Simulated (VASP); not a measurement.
MgO2: relaxation of cell and atoms with PBE

The system is MgO2.

```xyz
6
Lattice="-1.9997 1.9997 2.3729 1.9997 -1.9997 2.3729 1.9997 1.9997 -2.3729" Properties=species:S:1:pos:R:3 pbc="T T T"
Mg    0.0000    0.0000    1.1865
Mg    0.0000    0.0000    3.5594
O     0.5139    2.5136    0.0000
O     1.4858   -0.5139    2.3729
O     1.4858    0.5139    0.0000
O     0.5139    1.4858    2.3729
```

The cell was built by a generator and needn't be a form met in nature.

The cell isn't the ideal one: cell and atoms relaxed at 93.5 GPa.

```json
{
  "Program": "VASP 6.6.1",
  "Task": "relaxation of cell and atoms",
  "Functional": "PBE",
  "Potentials or basis": "VASP PAW PBE potentials, release 64 (Mg, O)",
  "Cutoff": "600 eV",
  "k mesh": "8 × 8 × 8",
  "Occupations": "gaussian, width 0.01 eV",
  "Spin": "no spin polarisation",
  "Target pressure": "93.5 GPa",
  "Dipole correction": "no",
  "Further INCAR settings": "ALGO = Fast; EDIFF = 1e-06; IBRION = 2; EDIFFG = -0.003; NSW = 80; ISIF = 3"
}
```

- Relaxed volume: 6.40 Å³/atom
- Relaxed cell: a = 3.706 Å, b = 3.706 Å, c = 3.706 Å, α = 114.36°, β = 114.36°, γ = 100.09°
- Space group after relaxing (to 0.05 Å): I4/mcm (No. 140)
- Energy change on relaxing (the enthalpy is what falls): -56.2 meV/atom
- Ionic steps: 11
- Pressure after relaxing: 93.5 GPa
- Band gap on the k mesh: 3.66 eV, indirect (least direct gap 4.63 eV)

Forces on the atoms (eV/Å):
```
Mg   0.000  0.000  0.000
Mg   0.000  0.000  0.000
O   -0.002 -0.002  0.000
O    0.002  0.002  0.000
O    0.002 -0.002  0.000
O   -0.002  0.002  0.000
```

Step by step:
```
step  energy change (eV)  largest force (eV/Å)  pressure (GPa)  volume (Å³)
   1              0.0000                1.3021           98.52        37.96
   2             -0.4253                3.4946           91.54        39.05
   3             -0.2884                0.0423           94.86        38.34
   4             -0.2839                0.0134           94.89        38.33
   5             -0.4447                0.0863           90.96        38.60
   6             -0.3606                0.0344           93.06        38.46
   7             -0.3365                0.0308           93.50        38.42
   8             -0.3418                0.0162           93.42        38.43
   9             -0.3423                0.0147           93.42        38.43
  10             -0.3326                0.0168           93.52        38.41
  11             -0.3371                0.0027           93.51        38.42
```

Final structure:
```cif
data_structure
_symmetry_space_group_name_H-M 'P 1'
_symmetry_Int_Tables_number 1
_cell_length_a 3.7061
_cell_length_b 3.7061
_cell_length_c 3.7061
_cell_angle_alpha 114.358
_cell_angle_beta 114.358
_cell_angle_gamma 100.085
_cell_volume 38.42
loop_
_atom_site_label
_atom_site_type_symbol
_atom_site_fract_x
_atom_site_fract_y
_atom_site_fract_z
_atom_site_occupancy
Mg1 Mg 0.25000 0.25000 0.00000 1
Mg2 Mg 0.75000 0.75000 0.00000 1
O1 O 0.62452 0.12452 0.74905 1
O2 O 0.37548 0.87548 0.25095 1
O3 O 0.12452 0.37548 0.50000 1
O4 O 0.87548 0.62452 0.50000 1
```

Levels at points of the mesh, in eV from the valence-band top:
```
           k point  band 10  band 11  band 12  band 13  band 14  band 15  band 16  band 17  band 18
(0.00, 0.00, 0.00)    -5.47    -4.67    -3.82    -3.82    -0.50     5.07     5.07     8.17    11.52
(0.50, 0.00, 0.00)    -4.99    -2.80    -2.80    -2.34    -2.34     3.77     3.77    10.99    10.99
(0.50, 0.50, 0.00)    -4.49    -4.32    -2.81    -2.53    -1.60     4.41     4.81    10.55    10.64
(0.50, 0.50, 0.50)    -6.80    -4.07    -1.64    -1.64     0.00     4.84     4.84    12.21    12.90
```

Run time: 2.9 min on 1 thread of AMD EPYC 9R14 (Zen 4), with other jobs on the host, peak memory 0.17 GiB.

Caveat: the cell is relaxed towards a set pressure, so the enthalpy falls and the energy may rise. A k mesh can miss the band edges.
